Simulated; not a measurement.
# Energy, volume and coordination in Ge₅P

Computed with an electronic-structure code, DFT PBE, scalar-relativistic, plane waves, PAW. Settings: cutoff 420 eV, Γ-centred meshes spaced at most about 0.3 Å⁻¹, and about 0.25 Å⁻¹ or finer for metals (2π included), Gaussian smearing. No spin polarisation.

Temperature and zero-point effects are left out. Rows are sorted by volume; energies count from the lowest form computed. Coordination counts Ge atoms around P (those within 1.25 times the shortest such distance or 1.15 times the sum of covalent radii, 1.27 where that leaves under three; a plus sign parts nearer from farther groups; the shortest distance is added where it exceeds 1.18 times the sum of covalent radii). The table shows 5 of 6 forms computed.

| row | form | source | atoms | coordination | V (Å³/atom) | gap on mesh (eV) | ΔE (meV/atom) |
| --- | --- | --- | --- | --- | --- | --- | --- |
| 1 | P-62m | invented | 6 | P 12 from 3.0 Å | 18.6 | 0 | 113 |
| 2 | F-43m | invented | 6 | P 16 from 3.2 Å | 19.6 | 0 | 301 |
| 3 | P-6m2 | invented | 6 | P 6 | 20.2 | 0 | 0 |
| 4 | P6/mmm | invented | 6 | P 6+12 from 3.0 Å | 20.5 | 0 | 311 |
| 5 | I4/mmm | invented | 6 | P 6 | 23.1 | 0 | ? |

The cell of row 5:

```cif
data_structure
_symmetry_space_group_name_H-M 'I4/mmm'
_symmetry_Int_Tables_number 139
_cell_length_a 7.3060
_cell_length_b 7.3060
_cell_length_c 5.2011
_cell_angle_alpha 90.000
_cell_angle_beta 90.000
_cell_angle_gamma 90.000
_cell_volume 277.62
loop_
_atom_site_label
_atom_site_type_symbol
_atom_site_symmetry_multiplicity
_atom_site_Wyckoff_symbol
_atom_site_fract_x
_atom_site_fract_y
_atom_site_fract_z
_atom_site_occupancy
Ge1 Ge 8 h 0.75669 0.75669 0.00000 1
Ge2 Ge 2 b 0.00000 0.00000 0.50000 1
P1 P 2 a 0.00000 0.00000 0.00000 1
```

Q: How far above the lowest form does the open row lie?

A: 199 meV/atom, which puts it above row 1 and below row 2. Counting Ge atoms around P, row 5 and the lowest form (row 3) both have P 6. Row 5 holds Ge–Ge bonds in all directions (shortest 2.60 Å); the lowest form (row 3) holds Ge–Ge nets (shortest 2.63 Å).

An observed structure of this formula, if there is one, may be missing.

Even the lowest of the cells shown lies +0.27 eV/atom against the elements. Cells relaxed within their symmetry can be saddle points. Some candidate types were left out of the draw beforehand, so a known form may be missing.

Phosphorus coordination alone does not set the energy order. Among rows 1 to 4 the energy rises with the number of Ge neighbours, but row 5 breaks the pattern: it shares P 6 with the lowest form yet lies 199 meV/atom higher. Its cell suggests why. Most of its Ge atoms have four close neighbours in a nearly square-planar arrangement, not the tetrahedral one that suits sp³ bonding in germanium. Its large volume therefore reflects an open framework without the directional bonding that usually makes such openness favourable. In the crowded forms, the long Ge–P contacts probably replace strong covalent bonds with weaker, more delocalised ones.

The zero gaps say little about bonding quality. Each primitive cell holds one formula unit with an odd number of valence electrons, so without spin polarisation a band must remain partly filled. The positive energy against the elements gives no support for any of these cells as a ground state, and fits the familiar behaviour of phosphorus as a dilute substitutional donor in tetrahedral germanium.
